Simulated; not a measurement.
Level of theory: DFT PBE, scalar-relativistic, plane waves, PAW. Plane waves to 420 eV, a 10×10×10 mesh through Γ for the 8-atom cell and 0.10 eV Gaussian smearing; collinear spin.

Formation energies are uncorrected and count from the elements' standard states at the same level.

Question: Give a relaxed trial structure of a cubic metal that holds Si and 2 more elements, with a formation energy near −0.40 eV/atom, about 11 Å³ per atom and a net moment near 0.3 μB per atom, in a cell of 8 atoms. Its symmetry should be Im-3m (No. 229).

Answer: Co3Si4Ru, space group Im-3m (No. 229). Around Co lie 8 Si at 2.46 Å, 2 Ru at 2.84 Å and 4 Co at 2.84 Å; Si is surrounded by 2 Ru at 2.46 Å, 6 Co at 2.46 Å and 6 Si at 2.84 Å; around Ru lie 8 Si at 2.46 Å and 6 Co at 2.84 Å.

Space group Im-3m (No. 229). a = 5.679 Å, b = 5.679 Å, c = 5.679 Å, α = 90.00°, β = 90.00°, γ = 90.00°
```tsv
atom	site	symmetry	x	y	z
Co	6b	4/mm.m	0.0000	0.5000	0.0000
Si	8c	.-3m	0.2500	0.7500	0.2500
Ru	2a	m-3m	0.0000	0.0000	0.0000
```

* Volume per atom: 11.45 Å³
* Density: 7.08 g/cm³
* Formation energy: −0.40 eV/atom
* Gap on the 10×10×10 mesh of the 8-atom cell: 0 eV (a metal)
* Net moment per atom: 0.31 μB
* Moment by site: Co 0.7 (×3); Ru 0.3 μB

The cell was found from a structure generator's guess, not taken from experiment. The answer needn't be unique; the calculation gave this one.

Another magnetic order may lie lower. A structure relaxed within its symmetry needn't be a true minimum. Another cell of Co3Si4Ru relaxed alike, in P4/mmm, lies 40 meV/atom lower, so this cell isn't the stable form at this level. Site moments count only spheres around the atoms; the net moment includes the space between them.

Wall-clock times with 8 atoms in the input, where recorded: PBE single point, 9.9 s; PBE cell relaxation (3 runs), 37 s to 7.2 min each. They ran on one thread of Arm Neoverse V2. Launch command: `dft run input.yaml --threads 1 --pin off --max-ram 2560MiB --backend cpu --events-out ev --progress --plain --runs-dir out`. This isn't a like-for-like benchmark. The hosts were shared with other jobs. The program was a development build.
